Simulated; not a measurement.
input.yaml

```yaml
crystal:
  lattice:
    - [0.0, 2.8133482769, 2.8133482769]
    - [2.8133482769, 0.0, 2.8133482769]
    - [2.8133482769, 2.8133482769, 0.0]
  atoms:
    - { symbol: Cu, position: [0.125, 0.125, 0.125] }
    - { symbol: Cu, position: [0.875, 0.875, 0.875] }
hamiltonian:
  xc: revpbe
  pseudopotentials:
    kind: paw
    paw:
      Cu: "pseudopotentials/Cu.paw"
basis:
  ecutwfc: 420
  fft_grid_basis: typed
kpoints:
  mp_grid: { grid: [11, 11, 11], shift: [0, 0, 0] }
magnetization:
  spin_polarized: false
scf:
  occupations: { method: fermi_dirac, width: 0.1 }
  lower_state_search: "off"
output:
  stress: true
```

Output

```
Engine: dft, aarch64-unknown-linux-gnu
Pseudopotentials: kind: paw
Pseudopotential: Cu, paw, valence charge 19, recommended cutoff 420 eV (normal) 
Functional definition: revPBE
  parameter kappa = 1.245
  parameter beta = 0.06672455060314922
  exchange = pbe_x(kappa = kappa, mu = beta*pi^2/3)
  correlation = pbe_c(beta = beta)
Crystal: 2 atoms, lattice volume = 44.535 Å³
Basis set: ecut = 420 eV, 893 PW (Γ)
Bands: 23, of which v1, the nominal top of the filled ones, is band 19 counted from 1 (18 counted from 0)
Symmetry: 48 space group operations
Space group: Fd-3m (ITA 227), of the structure as read, at distance tolerance 3.5e-5 Å
k-points: 56 of 1331
Non-local potential: Cu, projectors of the file, l = 0: 3, l = 1: 2, l = 2: 3, l = 3: 1
PAW form: soft (Blöchl's): semilocal exchange-correlation on the pseudo side does not see the compensation charge
PAW frozen core: Cu, regenerated for the run's functional, and the local potential with it (the file was generated under x = pbe(κ = 0.804, μ = 0.2195149727645171), c = pbe(β = 0.06672455060314922))
PAW one-centre angular grid: Cu, 590 points (default); XC on 64 Gauss nodes
Initial density: superposition of atomic densities (neutral atoms: chi_scale 0, normalization atom), corrected by the library's trained network
Initial wavefunctions: pseudopotential atomic-orbital guess
Functional: x = revpbe(κ = 1.245, μ = 0.2195149727645171), c = pbe(β = 0.06672455060314922)
SCF iter   1: F=—  HF=-13255.729845 eV  |F-HF|=—  |Δ(HF+E_count)|=         —  Δρ=1.11e-2  dr2=3.55e-2  ethr=1.77e-3  ⟨swp⟩=5.0  Hψ=4881  notcnv=0
SCF iter   2: F=—  HF=-13255.728867 eV  |F-HF|=—  |Δ(HF+E_count)|=   9.78e-4  Δρ=8.19e-3  dr2=1.36e-2  ethr=9.34e-5  ⟨swp⟩=2.0  Hψ=2544  notcnv=0
SCF iter   3: F=—  HF=-13255.723879 eV  |F-HF|=—  |Δ(HF+E_count)|=   4.99e-3  Δρ=7.24e-4  dr2=3.29e-4  ethr=3.59e-5  ⟨swp⟩=2.0  Hψ=1989  notcnv=0
SCF iter   4: F=—  HF=-13255.723783 eV  |F-HF|=—  |Δ(HF+E_count)|=   9.57e-5  Δρ=5.66e-4  dr2=6.71e-5  ethr=8.65e-7  ⟨swp⟩=2.0  Hψ=1906  notcnv=0
SCF iter   5: F=—  HF=-13255.723799 eV  |F-HF|=—  |Δ(HF+E_count)|=   1.64e-5  Δρ=7.24e-5  dr2=1.27e-6  ethr=1.77e-7  ⟨swp⟩=2.0  Hψ=1906  notcnv=0
SCF iter   6: F=—  HF=-13255.723801 eV  |F-HF|=—  |Δ(HF+E_count)|=   1.44e-6  Δρ=1.89e-5  dr2=1.22e-7  ethr=2.63e-10  ⟨swp⟩=4.6  Hψ=4712  notcnv=0
SCF iter   7: F=-13255.723801 eV  HF=-13255.723801 eV  |F-HF|=1.60e-9  |Δ(HF+E_count)|=   9.11e-9  Δρ=3.36e-6  dr2=3.64e-9  ethr=2.63e-10  ⟨swp⟩=4.0  Hψ=4189  notcnv=0
SCF 1 converged in 7 iterations: F = -13255.723801 eV  dr2 = 3.64e-9
SCF converged after 7 iterations
Free energy (F): -13255.723801 eV
Harris-Foulkes:  -13255.723801 eV  (|F-HF|=1.60e-9)
Internal energy: -13255.696119 eV  (E = F + TS)
E sigma→0 (E₀):  -13255.709960 eV
Entropy (-TS):   -0.027682 eV (-13.841 meV/atom)
Fermi energy:    6.696746 eV
--- Per-component energies (eV) ---
  E_band       = -1067.044972
  E_kinetic    = 597.148614
  E_local      = -10989.817461  (includes V_loc(G=0)·N_el)
  E_nonlocal   = 791.311998
  E_hartree    = 4841.265698
  E_xc         = -173.960848
  E_vxc        = -223.615807  (∫ρ·V_xc dr)
  E_paw        = -3344.945133  (= ΣΔE_a)
  E_vpaw       = -924.596708  (= ΣTr[D̂ρ^β])
  E_aug_tail   = 0.000635  (compensation charges beyond the density's cutoff)
  E_ewald      = -4976.639716
  E_core_change = -0.059906  (= ΣΔE_core)
  E_smearing   = -0.027682  (= −TS)
  E_closure    = -0.000000  (closes the sum)
  Σ components = -13255.723801   (vs F -13255.723801, Δ=0.00e0)
--- Stress (GPa, compression-positive) ---
       -4.019431      -0.000000       0.000000
        0.000000      -4.019431      -0.000000
       -0.000000      -0.000000      -4.019431
  P = ⅓ Tr σ = -4.0194 GPa (-40.194 kbar)
```

The revPBE equation of state behind this (2 atoms in its input) took 1.4 s of wall time on 2 threads of Arm Neoverse V2. The host was shared with other jobs. The program was a development build.
